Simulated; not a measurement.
An input:

```yaml
crystal:
  lattice:
    - [4.3025266259, 0.0, 0.0]
    - [-2.1512633129, 3.7260973585, 0.0]
    - [0.0, 0.0, 7.0260259801]
  atoms:
    - { symbol: Sr, position: [0.3333333333, 0.6666666667, 0.25] }
    - { symbol: Sr, position: [0.6666666667, 0.3333333333, 0.75] }
hamiltonian:
  xc: blyp
  pseudopotentials:
    kind: paw
    paw:
      Sr: "pseudopotentials/Sr.paw"
basis:
  ecutwfc: 420
  fft_grid_basis: typed
kpoints:
  mp_grid: { grid: [9, 9, 5], shift: [0, 0, 0] }
magnetization:
  spin_polarized: false
scf:
  occupations: { method: fermi_dirac, width: 0.1 }
relax:
  max_steps: 60
  f_tol: 0.01
  cell: {}
```

Output

```
Engine: dft, aarch64-unknown-linux-gnu
Pseudopotentials: kind: paw
Pseudopotential: Sr, paw, valence charge 10, recommended cutoff 420 eV (normal) 
Functional definition: BLYP
  parameter beta = 0.0042
  parameter a = 0.04918
  parameter b = 0.132
  parameter c = 0.2533
  parameter d = 0.349
  exchange = b88_x(beta = beta)
  correlation = lyp_c(a = a, b = b, c = c, d = d)
Crystal: 2 atoms, lattice volume = 112.639 Å³
Basis set: ecut = 420 eV, 2189 PW (Γ), exchange–correlation on 60×60×96 points (8 copies of the dense FFT grid, shifted against one another)
Bands: 14, of which v1, the nominal top of the filled ones, is band 10 counted from 1 (9 counted from 0)
Symmetry: 24 space group operations
Space group: P63/mmc (ITA 194), of the structure as read, at distance tolerance 4.8e-5 Å
k-points: 36 of 405
Non-local potential: Sr, projectors of the file, l = 0: 3, l = 1: 2, l = 2: 2
PAW form: soft (Blöchl's): semilocal exchange-correlation on the pseudo side does not see the compensation charge
PAW frozen core: Sr, regenerated for the run's functional, and the local potential with it (the file was generated under x = pbe(κ = 0.804, μ = 0.2195149727645171), c = pbe(β = 0.06672455060314922))
PAW one-centre angular grid: Sr, 110 points (default); XC on 64 Gauss nodes
Initial density: superposition of atomic densities (neutral atoms: chi_scale 0, normalization atom), corrected by the library's trained network
Initial wavefunctions: pseudopotential atomic-orbital guess
Functional: x = b88, c = lyp
SCF iter   1: F=—  HF=-7113.241876 eV  |F-HF|=—  |Δ(HF+E_count)|=         —  Δρ=2.56e-3  dr2=4.99e-3  ethr=1.77e-3  ⟨swp⟩=8.8  Hψ=8440  notcnv=0
automatic band count: the SCF goes on with 18 bands, as 14 were too few: the levels above may hold too much charge
SCF iter   2: F=—  HF=-7113.243778 eV  |F-HF|=—  |Δ(HF+E_count)|=   1.90e-3  Δρ=1.45e-3  dr2=2.59e-3  ethr=2.50e-5  ⟨swp⟩=2.3  Hψ=1216  notcnv=0
SCF iter   3: F=—  HF=-7113.245348 eV  |F-HF|=—  |Δ(HF+E_count)|=   1.57e-3  Δρ=3.42e-4  dr2=2.71e-4  ethr=1.30e-5  ⟨swp⟩=3.0  Hψ=1014  notcnv=0
SCF iter   4: F=—  HF=-7113.245525 eV  |F-HF|=—  |Δ(HF+E_count)|=   1.76e-4  Δρ=1.22e-4  dr2=3.16e-5  ethr=1.35e-6  ⟨swp⟩=2.3  Hψ=858  notcnv=0
...
Initial wavefunctions: pseudopotential atomic-orbital guess (no wavefunctions were taken with the density)
iter 1 solved again at ethr=8.60e-8 eV; its pass at ethr=3.10e-3 eV (dr2=1.72e-5 eV) is discarded
SCF iter   1: F=—  HF=-7113.245760 eV  |F-HF|=—  |Δ(HF+E_count)|=         —  Δρ=2.14e-6  dr2=1.88e-9  ethr=8.60e-8  ⟨swp⟩=4.3  Hψ=6764  notcnv=0
eigensolver tolerance schedule: the retry pair's looser diagonalisation over-reported the residual by 9123.31 of it (diagonalisation noise at 0.34 of the residual, at the tolerance the schedule requests for it); recorded, not acted on — ethr = c·dr2/N_el stays at c = 1.0e-1
SCF iter   2: F=—  HF=-7113.245770 eV  |F-HF|=—  |Δ(HF+E_count)|=   1.03e-5  Δρ=1.44e-6  dr2=1.23e-9  ethr=9.42e-12  ⟨swp⟩=3.8  Hψ=1413  notcnv=0
SCF iter   3: F=—  HF=-7113.245770 eV  |F-HF|=—  |Δ(HF+E_count)|=   2.54e-8  Δρ=7.18e-7  dr2=1.51e-10  ethr=6.15e-12  ⟨swp⟩=2.9  Hψ=1069  notcnv=0
SCF iter   4: F=—  HF=-7113.245770 eV  |F-HF|=—  |Δ(HF+E_count)|=   1.62e-9  Δρ=2.33e-7  dr2=5.32e-11  ethr=1.00e-12  ⟨swp⟩=1.1  Hψ=673  notcnv=0
SCF iter   5: F=-7113.245770 eV  HF=-7113.245770 eV  |F-HF|=1.82e-12  |Δ(HF+E_count)|=  9.19e-11  Δρ=5.63e-8  dr2=4.16e-12  ethr=1.00e-12  ⟨swp⟩=6.2  Hψ=2586  notcnv=0
SCF 4 converged in 5 iterations: F = -7113.245770 eV  dr2 = 4.16e-12
relax step   4: F+E_penalty+E_count = -7113.24577037 eV  Δ(F+E_penalty+E_count) = -6.917e-6 eV  max|allowed force component| = 7.401e-17 eV/Å  Δτ_max = 0.0000 Å  P = +0.001 GPa  Ω = 113.504 Å³  stress off target by 1.04e-3 GPa  SCF on the basis re-selected at this cell (its energy is not comparable with the rows above)  (5 SCF iters)
basis re-selected at this cell: Δ(F+E_penalty+E_count) = -6.917e-6 eV, ΔP = +0.000 GPa vs the last step (what re-selecting the basis moved, of the pressure what is left beyond the Pulay correction that the steps carried, after the strain that the cell walked since its last selection, with what the two solves' SCF thresholds leave and, on support functions, any second-order correction that the steps lacked; it is no measure of the basis error at this ecutwfc). This SCF's stress stands 1.04e-3 GPa from its target on what of the cell is left free (relax.cell.stress_tol is 5.00e-2 GPa) and its largest allowed force component is 7.40e-17 eV/Å (relax.f_tol is 1.00e-2 eV/Å): within both
SCF converged after 5 iterations
Free energy (F): -7113.245770 eV
Harris-Foulkes:  -7113.245770 eV  (|F-HF|=1.82e-12)
Internal energy: -7113.149797 eV  (E = F + TS)
E sigma→0 (E₀):  -7113.197784 eV
Entropy (-TS):   -0.095973 eV (-47.987 meV/atom)
Fermi energy:    5.308187 eV
--- Per-component energies (eV) ---
  E_band       = -270.809563
  E_kinetic    = 482.504752
  E_local      = -1562.914509  (includes V_loc(G=0)·N_el)
  E_nonlocal   = 408.209200
  E_hartree    = 397.879098
  E_xc         = -338.148416
  E_vxc        = -311.601806  (∫ρ·V_xc dr)
  E_paw        = -5418.614650  (= ΣΔE_a)
  E_vpaw       = -82.765381  (= ΣTr[D̂ρ^β])
  E_aug_tail   = -0.000003  (compensation charges beyond the density's cutoff)
  E_ewald      = -1082.214996
  E_core_change = 0.149726  (= ΣΔE_core)
  E_smearing   = -0.095973  (= −TS)
  E_closure    = 0.000000  (closes the sum)
  Σ components = -7113.245770   (vs F -7113.245770, Δ=0.00e0)
--- Forces (eV/Å), atoms counted from 1 ---
  atom   1  Sr     0.00000000    -0.00000000     0.00000000
  atom   2  Sr    -0.00000000     0.00000000     0.00000000
  max |Σ_I F_I| component: 1.85e-17 eV/Å
--- Stress (GPa, compression-positive) ---
        0.001045      -0.000000       0.000000
       -0.000000       0.001045       0.000000
        0.000000       0.000000       0.000228
  P = ⅓ Tr σ = 0.0008 GPa (0.008 kbar)
--- Relaxed structure (3 steps of the walk, 3 accepted, 1 SCFs on fresh bases) ---
  F+E_penalty+E_count = -7113.24577037 eV   max|allowed force component| = 7.401e-17 eV/Å   (the final SCF, on the basis selected at the relaxed cell)
  cell:  # Å, volume = 113.5043 Å³
    - [4.3129371494960385, -2.8937276486407824e-11, 0.0]
    - [-2.156468574722959, 3.7351131364036814, 0.0]
    - [0.0, 0.0, 7.045880741432977]
  atoms:
    - { symbol: Sr, position: [0.33333333333333337, 0.6666666666666667, 0.25] }
    - { symbol: Sr, position: [0.6666666666666667, 0.3333333333333333, 0.75] }
```

The BLYP relaxation behind this (2 atoms in its input) took 5.4 s of wall time on 2 threads of Arm Neoverse V2. The host was shared, and the program was a development build.
